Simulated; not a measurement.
**Ga interstitial in LaGa2, calculated**

All numbers are calculated (PBE, no spin polarisation, no spin-orbit coupling; PAW set soft_2, 420 eV, k-mesh 3×3×3), not measured.

The relaxed host crystal (no gap at this level of theory):

```yaml
crystal:
  lattice:
    - [4.32896, 0.00000, 0.00000]
    - [-2.16448, 3.74899, 0.00000]
    - [0.00000, 0.00000, 4.46597]
  atoms:
    - { symbol: La, position: [0.00000, 0.00000, 0.00000] }
    - { symbol: Ga, position: [0.33333, 0.66667, 0.50000] }
    - { symbol: Ga, position: [0.66667, 0.33333, 0.50000] }
```

Supercell of 24 atoms, rows of the matrix [[-2,-2,0],[0,2,0],[0,0,-2]] times the cell vectors; Ga interstitial at (0.200, 0.600, 0.000) in fractions of the cell above. Atoms are relaxed at the host's cell, from a start shaken by 0.05 Å near the defect.

**Question.** How does the lattice relax around the defect?

**Answer.** Nearest atoms to the added Ga: relaxed Ga 2.54 Å, Ga 2.71 Å, Ga 2.71 Å, Ga 2.71 Å, La 2.88 Å, La 2.88 Å, La 2.88 Å.

The largest move of an atom from its ideal place is 1.3 Å, so the cell rearranged and didn't merely relax.

```tsv
charge	gap of the cell on the mesh (eV)
0	0.00
```

Formation energy of the neutral defect: 0.54 eV, taking atoms from and to the elements' standard states (no corrections for gases), so it belongs to those chemical potentials alone.

Relaxed cell at charge 0:

```
LaGa2 Ga_i charge 0
1.0
    -4.3290   -7.4980    0.0000
    -4.3290    7.4980    0.0000
     0.0000    0.0000   -8.9319
La Ga
8 17
Direct
  0.5023 0.5001 0.4868
  0.5022 0.5001 0.9934
  0.4759 0.9869 0.4965
  0.4751 0.9866 0.9840
  0.0154 0.5265 0.4965
  0.0158 0.5272 0.9840
  0.0154 0.9870 0.4965
  0.0158 0.9866 0.9840
  0.3363 0.1683 0.2401
  0.3387 0.1731 0.7405
  0.3363 0.6661 0.2400
  0.3387 0.6636 0.7405
  0.8356 0.1668 0.3809
  0.8356 0.1668 0.7412
  0.8341 0.6660 0.2401
  0.8292 0.6636 0.7406
  0.1689 0.8335 0.2406
  0.1689 0.8335 0.7400
  0.1536 0.3258 0.2398
  0.1693 0.3337 0.7392
  0.6766 0.8487 0.2398
  0.6687 0.8330 0.7391
  0.6766 0.3258 0.2398
  0.6687 0.3337 0.7391
  0.8356 0.1668 0.0967
```

Caveats: small supercell, so energies and levels can be off by tenths of an eV; one random start near the defect, so other minima are possible.

Wall-clock times, where recorded: PBE cell relaxation (3 atoms), 1.4 s; PBE single point (24 atoms), 2.1 s; PBE relaxation (25 atoms), 2.2 min. They ran on 8 threads of AMD EPYC 9R45 (Zen 5). Launch command: `dft run input.yaml --threads 8 --pin off --max-ram 14336MiB --backend cpu --events-out ev --progress --plain --runs-dir out`. The times give a sense of scale, and aren't a controlled comparison. The machines were shared, and the program was a development build.
